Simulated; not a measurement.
Theory: DFT PBE, scalar-relativistic, plane waves, PAW. All cells share a 420 eV cutoff and Γ-centred k meshes spaced at most about 0.3 Å⁻¹ (about 0.25 or finer for metals, 2π included). No spin polarisation.

All energies are static (0 K, no zero-point motion).

Two relaxed structures of Nb₂PdSe₄:

A.

Space group C2/m (No. 12). a = 13.750 Å, b = 3.528 Å, c = 6.490 Å, α = 90.00°, β = 115.84°, γ = 90.00°
```json
{"atom": "Nb", "site": "4i", "symmetry": "m", "x": "0.2480", "y": "0.5000", "z": "0.6883"}
{"atom": "Pd", "site": "2a", "symmetry": "2/m", "x": "0.0000", "y": "0.0000", "z": "0.0000"}
{"atom": "Se", "site": "4i", "symmetry": "m", "x": "0.1054", "y": "0.0000", "z": "0.4610"}
{"atom": "Se", "site": "4i", "symmetry": "m", "x": "0.3578", "y": "0.0000", "z": "0.0192"}
```

B.

Space group P-3m1 (No. 164). a = 3.536 Å, b = 3.536 Å, c = 13.529 Å, α = 90.00°, β = 90.00°, γ = 120.00°
```tsv
atom	site	symmetry	x	y	z
Nb	2c	3m.	0.0000	0.0000	0.2519
Pd	1a	-3m.	0.0000	0.0000	0.0000
Se	2d	3m.	0.6667	0.3333	0.3738
Se	2d	3m.	0.3333	0.6667	0.1283
```

**Question.** Which form is favoured at zero pressure, and by what margin per atom?

**Answer.** A is lower, by 97 meV/atom. A has space group C2/m (No. 12), 20.2 Å³/atom and no gap on its mesh; B has space group P-3m1 (No. 164), 20.9 Å³/atom and no gap. In A, Nb has 5 Se at 2.57–2.68 Å, 1 Se at 2.85 Å, 2 Nb at 3.03 Å and 1 Pd at 3.16 Å; around Pd lie 6 Se at 2.68–2.70 Å, 2 Nb at 3.16 Å and 2 Pd at 3.53 Å; Se on its first site is surrounded by 3 Nb at 2.57–2.59 Å and 1 Pd at 2.70 Å; 1 more site not described. In B, around Nb lie 6 Se at 2.62–2.64 Å; Pd has 6 Se at 2.68 Å; Se on its first site has 3 Nb at 2.62 Å; 1 more site not described. Both come from invented guesses. The lowest form computed isn't among them: it has space group Pmma (No. 51), 20.2 Å³/atom and lies 23 meV/atom below the best shown.

Weakly bound directions are ill-defined at this level, which has no dispersion term (P-3m1), and this can change margins and order among such cells. Cells relaxed within their symmetry can be saddle points. Some candidate types were left out of the draw beforehand, so a known form may be missing.
